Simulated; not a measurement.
**CaF2: the band gap up the ladder of functionals**

One table from this session's results is given with a row withheld; the runs are named, their logs left out.

The runs shown are made with an electronic-structure code. PAW datasets, plane waves. Spin-unpolarised throughout; all numbers are computed.

**The cell**

The cell was relaxed beforehand with r2SCAN.

Space group Fm-3m (No. 225), cubic; a = 5.439 Å in the conventional setting, 13.41 Å³ an atom. Near Ca stand 8 F at 2.36 Å; near F stand 4 Ca at 2.36 Å.

Coordinates:

```
CELL_PARAMETERS angstrom
0.00000 2.71959 2.71959
2.71959 0.00000 2.71959
2.71959 2.71959 0.00000
ATOMIC_POSITIONS crystal
Ca 0.00000 0.00000 0.00000
F 0.25000 0.25000 0.25000
F 0.75000 0.75000 0.75000
```

Set-up of the first run:

The input, input.yaml:

```yaml
crystal:
  lattice:
    - [0.0, 2.7195929735, 2.7195929735]
    - [2.7195929735, 0.0, 2.7195929735]
    - [2.7195929735, 2.7195929735, 0.0]
  atoms:
    - { symbol: Ca, position: [0.0, 0.0, 0.0] }
    - { symbol: F, position: [0.25, 0.25, 0.25] }
    - { symbol: F, position: [0.75, 0.75, 0.75] }
kpoints:
  mp_grid: { grid: [8, 8, 8] }
  band_path:
    path:
      - [[0.0, 0.0, 0.0], [0.5, 1.684757283115e-34, 0.5], [0.625, 0.25, 0.625]]
      - [[0.375, 0.375, 0.75], [0.0, 0.0, 0.0], [0.5, 0.5, 0.5], [0.5, 0.25, 0.75], [0.5, 1.684757283115e-34, 0.5]]
    npoints: 10
hamiltonian:
  xc: pbe
scf:
  occupations: { method: fermi_dirac, width: 0.02 }
  n_extra_bands: 4
output:
  forces: true
  stress: true
  eigenvalues: true
```

Command:

```console
dft run input.yaml --threads 2 --pin off --max-ram 2211MiB --backend cpu --events-out ev --progress --plain --runs-dir out
```

Among the steps run: PBE bands along the symmetry lines; r2SCAN at the same geometry; Single point with HSE06; G0W0 on PBE; Single point with PBE0.

One table of the session follows, with a row left open; its other results are not shown here.

```
                     level  gap (eV)
                       PBE      7.38
                    r2SCAN         ?
                     HSE06      9.45
G0W0@PBE (120 empty bands)     10.42
                      PBE0     10.21
```

Estimate the missing values for r2SCAN.

**Answer.** gap (eV): 8.03. In the column «gap (eV)» it lies between PBE (7.38) and HSE06 (9.45).

Meshes: PBE 8×8×8, r2SCAN 8×8×8, HSE06 6×6×6, PBE0 6×6×6

In words: The gap runs from 7.38 eV (PBE) to 10.42 eV (G0W0@PBE (120 empty bands)). Against G0W0@PBE, PBE is short by 3.04 eV, at 71 % of it, and r2SCAN 77 %. PBE0 lies 0.76 eV above HSE06, which differs from it by screening the long-range exchange. No extrapolation in bands, cutoff or mesh was made for G0W0.

To keep in mind: Warnings in the runs' records: stress exchange threshold loose, stress scf threshold loose.

Run times: 5 timed runs behind this (inputs of 3 atoms) needed 2.1 to 58 s of wall time each (median 13 s), on 2 threads of Arm Neoverse N1. For example: PBE band structure, 2.1 s; r2SCAN single point, 3.4 s; PBE0 single point, 56 s; HSE06 single point, 58 s. This isn't a like-for-like benchmark. The hosts were shared with other jobs. The program was a development build.
